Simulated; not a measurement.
Level of theory: DFT PBE, scalar-relativistic, plane waves, PAW. Cutoff 420 eV, Γ-centred meshes of about 0.25 Å⁻¹ or finer for metals and 0.3 Å⁻¹ for insulators (2π included), Gaussian smearing. No spin polarisation.

Relaxed structures of NbAlF3, with energies over the first row. Coordination counts F atoms around Al and Nb (those within 1.25 times the shortest such distance or 1.15 times the sum of covalent radii, 1.27 where that leaves under three; a plus sign parts nearer from farther groups; the shortest distance is added where it exceeds 1.18 times the sum of covalent radii).

```json
{"#": "1", "form": "R-3", "sites": "Al 6c; Nb 6c; F 18f", "V (Å³/atom)": "14.1", "coordination": "Nb 6, Al 3", "ΔE (meV/atom)": "0"}
{"#": "2", "form": "P-31m", "sites": "Al 2c; Nb 2d; F 6k", "V (Å³/atom)": "21.1", "coordination": "Nb 6+6 from 4.7 Å, Al 6", "ΔE (meV/atom)": "22"}
```

A further structure, relaxed alike:

```cif
data_structure
_symmetry_space_group_name_H-M 'Cmcm'
_symmetry_Int_Tables_number 63
_cell_length_a 2.7170
_cell_length_b 11.4898
_cell_length_c 8.5029
_cell_angle_alpha 90.000
_cell_angle_beta 90.000
_cell_angle_gamma 90.000
_cell_volume 265.44
loop_
_atom_site_label
_atom_site_type_symbol
_atom_site_symmetry_multiplicity
_atom_site_Wyckoff_symbol
_atom_site_fract_x
_atom_site_fract_y
_atom_site_fract_z
_atom_site_occupancy
Al1 Al 4 c 0.50000 0.26508 0.25000 1
Nb1 Nb 4 a 0.00000 0.00000 0.50000 1
F1 F 4 c 0.50000 0.48562 0.25000 1
F2 F 8 f 0.50000 0.14132 0.41296 1
```

Question: Where does it fall in the ranking, and at what energy?

Answer: It is the highest, 152 meV/atom above row 1, with space group Cmcm (No. 63) and 13.3 Å³/atom. Counting F atoms around Al and Nb, this cell has Nb 6, Al 2 and row 1 has Nb 6, Al 3. Al is surrounded by 2 F at 1.99 Å and 1 F at 2.53 Å; around Nb lie 6 F at 2.13–2.24 Å and 2 Nb at 2.72 Å; F on a site of symmetry m2m has 2 Nb at 2.13 Å, 1 Al at 2.53 Å and 6 F at 2.64–2.72 Å; F on a site of symmetry m has 1 Al at 1.99 Å, 2 Nb at 2.24 Å and 5 F at 2.64–2.77 Å.

For metals, differences of a few meV/atom aren't resolved. Weakly bound directions are ill-defined at this level, which has no dispersion term (R-3, P-31m), and this can change margins and order among such cells. A magnetic state wasn't ruled out in cells without spin, among them P-31m, Cmcm. With atoms moved at random, row 2 went lower on a coarse mesh, which no converged run confirmed. With atoms moved at random, row 1 came back. The further cell had no clear such test and can be a saddle point.

Run times: 3 of the runs behind this (PBE cell relaxation; inputs of 10 atoms) took 31 s to 4.6 min of wall time each, on one thread of AMD EPYC 9R45 (Zen 5). Launch command: `dft run input.yaml --threads 1 --pin off --max-ram 2560MiB --backend cpu --events-out ev --progress --plain --runs-dir out`. The hosts were shared, so the times are rough. The program was a development build.
